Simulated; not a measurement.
# H: the cost of one run

Method: reference: DFT r2SCAN, plane waves, PAW, scalar-relativistic, no spin polarisation.

1 further run of the same task is left out (it didn't finish).

### Step 1. The starting structure

The structure is triclinic, space group P1 (No. 1). Conventional cell: a = 2.612 Å, b = 2.682 Å, c = 3.637 Å, α = 88.12°, β = 89.07°, γ = 62.81°. Around H (site symmetry 1) lie 2 H at 1.63 to 1.72 Å. Around H (site symmetry 1) lie 2 H at 1.64 to 1.72 Å. H (site symmetry 1) has 2 H at 1.63 to 1.64 Å as nearest neighbours.

Cell or atoms stand a little off a more symmetric structure (P3_121 at a tolerance of 0.3 Å), so results at this geometry aren't those of that ideal crystal.

As a file:

```cif
data_structure
_symmetry_space_group_name_H-M 'P 1'
_symmetry_Int_Tables_number 1
_cell_length_a 2.6122
_cell_length_b 2.7596
_cell_length_c 3.6366
_cell_angle_alpha 89.057
_cell_angle_beta 89.067
_cell_angle_gamma 120.163
_cell_volume 22.65
loop_
_atom_site_label
_atom_site_type_symbol
_atom_site_fract_x
_atom_site_fract_y
_atom_site_fract_z
_atom_site_occupancy
H1 H 0.23203 0.00993 0.30984 1
H2 H 0.97720 0.21736 0.67923 1
H3 H 0.71406 0.73378 0.00809 1
```

### Step 2. The reference run

Contents of input.yaml:

```yaml
crystal:
  lattice:
    - [2.61172311, -0.04538847, 0.02207295]
    - [-1.34516862, 2.40940181, 0.02233588]
    - [0.02935886, 0.05125313, 3.6361117]
  atoms:
    - { symbol: H, position: [0.232032, 0.009935, 0.309841] }
    - { symbol: H, position: [0.977203, 0.217359, 0.67923] }
    - { symbol: H, position: [0.714061, 0.733784, 0.008089] }
kpoints:
  mp_grid: { grid: [8, 7, 5], shift: [0.5, 0.5, 0.5] }
magnetization:
  spin_polarized: false
scf:
  occupations: { method: fermi_dirac, width: 0.0338 }
hamiltonian:
  pseudopotentials: { kind: paw }
  xc: r2scan
basis:
  ecutwfc: 500
output:
  forces: true
  stress: true
  eigenvalues: true
```

On the command line:

```sh
dft run input.yaml --threads 1 --pin off --max-ram 2560MiB --backend cpu --events-out ev --progress --plain --runs-dir out
```

What time and memory should one allow on 1 thread of an x86-64 CPU, shared host?

About 3.3 s, with a peak of 0.34 GiB.
